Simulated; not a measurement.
**Si₅N: from a guess to a relaxed structure**

The calculation used DFT PBE, scalar-relativistic, plane waves, PAW. Cutoff 420 eV, Gaussian smearing, Γ-centred meshes. Cell and atoms relax first on a coarse mesh, the cell is then made exact in the group found at 0.06 to 0.08 Å, and last on a converged mesh; the steps can't lower the symmetry of their start. No spin polarisation.

The guess for Si₅N was proposed by analogy with related compounds (P3m1, No. 156). Its size is a guess.

```xyz
6
Lattice="3.6500 0.0000 0.0000 -1.8250 3.1610 0.0000 0.0000 0.0000 8.9000" Properties=species:S:1:pos:R:3 pbc="T T T"
Si    0.0000    2.1073    2.9667
Si    0.0000    2.1073    5.1917
Si    1.8250    1.0537    5.9333
Si    1.8250    1.0537    8.1583
Si    0.0000    0.0000    2.2250
N     0.0000    0.0000    0.0000
```

Formation energies are uncorrected and refer to the elements' standard structures at the same level (N₂ as a molecule).

Question: Describe the relaxed structure.

Answer: The symmetry stays P3m1 (No. 156). The volume per atom stays near 17.1 Å³. The shortest distance goes from 2.22 Å (Si–N and Si–Si) to 1.82 Å (Si–N). Conventional cell: a = 3.710 Å, c = 8.611 Å. Si on its first site is surrounded by 4 Si at 2.31–2.36 Å; Si on its second site is surrounded by 4 Si at 2.31–2.36 Å; around Si on its third site lie 4 Si at 2.31–2.36 Å; around Si on its fourth site lie 3 N at 2.17 Å and 1 Si at 2.36 Å; around N lie 1 Si at 1.82 Å and 3 Si at 2.17 Å; 1 more site not described.

```xyz
6
Lattice="3.7097 0.0000 0.0000 -1.8548 3.2127 0.0000 0.0000 0.0000 8.6106" Properties=species:S:1:pos:R:3 pbc="T T T"
Si    0.0000    2.1418    2.6742
Si    0.0000    2.1418    5.0356
Si    1.8548    1.0709    5.8956
Si    1.8548    1.0709    8.2599
Si    0.0000    0.0000    1.8162
N     0.0000    0.0000    8.6081
```

Question: How does it come out in energy, and is it a metal?

Answer: The formation energy is +0.19 eV/atom and the gap on the 12×12×4 mesh of the 6-atom cell is 0 eV (a metal).

The separate elements lie lower, so it is unstable against them.

The last run used Gaussian smearing of 0.10 eV. A later test with randomly moved atoms led to a structure 22 meV/atom lower, so this end is a saddle point or a shallow minimum. Another cell of the same search, in P1, lies 207 meV/atom lower, so this cell isn't the stable form at this level.

Wall time of the runs, where recorded: PBE single point (2 runs, 6 atoms), 4.6 s each; PBE cell relaxation (3 runs, 6 to 12 atoms), 7.1 to 69 s each. They ran on one thread of AMD EPYC 9R45 (Zen 5). Launch command: `dft run input.yaml --threads 1 --pin off --max-ram 2560MiB --backend cpu --events-out ev --progress --plain --runs-dir out`. This isn't a like-for-like benchmark. The hosts were shared with other jobs. The program was a development build.
